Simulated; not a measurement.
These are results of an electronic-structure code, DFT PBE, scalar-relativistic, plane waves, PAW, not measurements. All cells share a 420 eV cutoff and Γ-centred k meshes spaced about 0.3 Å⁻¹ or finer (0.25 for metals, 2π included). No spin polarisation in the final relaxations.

These are static total energies at zero pressure. All come from trial cells, and lower structures may exist.

Question: Which of these relaxed structures of Hf₂TiTe₅ is the lowest in energy?
A.

```
Hf Ti Te
1.0
     3.90022    0.00000    0.00000
    -1.95011    3.37769    0.00000
     0.00000    0.00000   17.86598
Hf Ti Te
2 1 5
Direct
  0.66667 0.33333 0.60559
  0.33333 0.66667 0.39441
  0.00000 0.00000 0.00000
  0.66667 0.33333 0.90635
  0.33333 0.66667 0.09365
  0.00000 0.00000 0.50000
  0.66667 0.33333 0.29537
  0.33333 0.66667 0.70463
```

B.

```
Hf Ti Te
1.0
     3.99049    0.00000    0.00000
    -1.99525    3.45587    0.00000
     0.00000    0.00000   17.68790
Hf Ti Te
2 1 5
Cartesian
  1.9952 1.1520 7.2042
  0.0000 2.3039 17.6279
  0.0000 0.0000 10.5721
  0.0000 2.3039 8.9737
  1.9952 1.1520 12.1803
  0.0000 0.0000 5.4645
  1.9952 1.1520 1.7082
  0.0000 0.0000 15.8647
```

Answer: B. It has space group P3m1 (No. 156); the next, A, with space group P-3m1 (No. 164), lies 55 meV/atom higher. Counting Te atoms around Hf and Ti (those within 1.25 times the shortest such distance or 1.15 times the sum of covalent radii, 1.27 where that leaves under three), the lowest and the next both have Hf 6, Ti 6.

Weakly bound directions are ill-defined at this level, which has no dispersion term (P3m1, P-3m1), and this can change margins and order among such cells. Spin–orbit coupling, which can matter for Hf and Te, is left out. Cells relaxed within their symmetry can be saddle points. Some structure types and database cells were kept out of the candidates from the start, so a known form may be missing.

Timing: 4 of the runs behind this (PBE cell relaxation; inputs of 8 atoms) took 64 s to 9.4 min of wall time each, on one thread of Arm Neoverse V2. Launch command: `dft run input.yaml --threads 1 --pin off --max-ram 2560MiB --backend cpu --events-out ev --progress --plain --runs-dir out`. The hosts were shared, so the times are rough. The program was a development build.
